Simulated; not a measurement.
**Structure search: one Al4Ga3 candidate**

Method: DFT PBE, scalar-relativistic, plane waves, PAW. Cutoff 420 eV, Gaussian smearing, Γ-centred meshes. Cell and atoms relax first on a coarse mesh, the cell is then made exact in the group found at 0.06 to 0.08 Å, and last on a converged mesh; the steps can't lower the symmetry of their start. No spin polarisation.

This trial cell of Al4Ga3 was written down by chemical analogy (I4/mmm, No. 139). Its size is a guess.

```
Al Ga
1.0
    -1.41700    1.41700   14.03000
     1.41700   -1.41700   14.03000
     1.41700    1.41700  -14.03000
Al Ga
4 3
Direct
  0.14286 0.14286 0.00000
  0.71429 0.71429 0.00000
  0.28571 0.28571 0.00000
  0.85714 0.85714 0.00000
  0.57143 0.57143 0.00000
  0.42857 0.42857 0.00000
  0.00000 0.00000 0.00000
```

Formation energies are uncorrected and refer to the elements' standard structures at the same level.

Task: Where does the relaxation end?

Result: The symmetry stays I4/mmm (No. 139). The volume per atom grows by 8.8 %, from 16.1 to 17.5 Å³. The shortest distance goes from 2.83 Å (Al–Ga, Al–Al and Ga–Ga) to 2.84 Å (Al–Al). Conventional cell: a = 2.892 Å, c = 29.320 Å. Al on its first site has 8 Al at 2.85–2.89 Å and 4 Ga at 2.92 Å; Al on its second site is surrounded by 12 Al at 2.84–2.89 Å; Ga on a site of symmetry 4mm is surrounded by 8 Ga at 2.89–3.06 Å and 4 Al at 2.92 Å; Ga on a site of symmetry 4/mmm has 12 Ga at 2.89–3.06 Å.

```cif
data_structure
_symmetry_space_group_name_H-M 'I4/mmm'
_symmetry_Int_Tables_number 139
_cell_length_a 2.8916
_cell_length_b 2.8916
_cell_length_c 29.3201
_cell_angle_alpha 90.000
_cell_angle_beta 90.000
_cell_angle_gamma 90.000
_cell_volume 245.16
loop_
_atom_site_label
_atom_site_type_symbol
_atom_site_symmetry_multiplicity
_atom_site_Wyckoff_symbol
_atom_site_fract_x
_atom_site_fract_y
_atom_site_fract_z
_atom_site_occupancy
Al1 Al 4 e 0.00000 0.00000 0.14880 1
Al2 Al 4 e 0.50000 0.50000 0.21642 1
Ga1 Ga 4 e 0.50000 0.50000 0.07772 1
Ga2 Ga 2 a 0.00000 0.00000 0.00000 1
```

Task: How does it come out in energy, and is it a metal?

Result: The formation energy is +0.02 eV/atom and the gap on the 14×14×14 mesh of the 7-atom cell is 0 eV (a metal).

The formation energy is too near zero to say whether this cell lies below the elements.

The last run used Gaussian smearing of 0.10 eV. The k mesh leaves some 4 meV/atom of noise in the energy of each metallic cell. A later test with randomly moved atoms came back to the same energy, though modes that don't fit the test's cell weren't probed.

Cost: of two of the runs behind this (PBE cell relaxation; inputs of 7 atoms), the shorter took 23 s of wall time and the longer 2.9 min, on one thread of Intel Xeon 6975P-C (Granite Rapids). Launch command: `dft run input.yaml --threads 1 --pin off --max-ram 2560MiB --backend cpu --events-out ev --progress --plain --runs-dir out`. The hosts were shared with other jobs. The program was a development build.
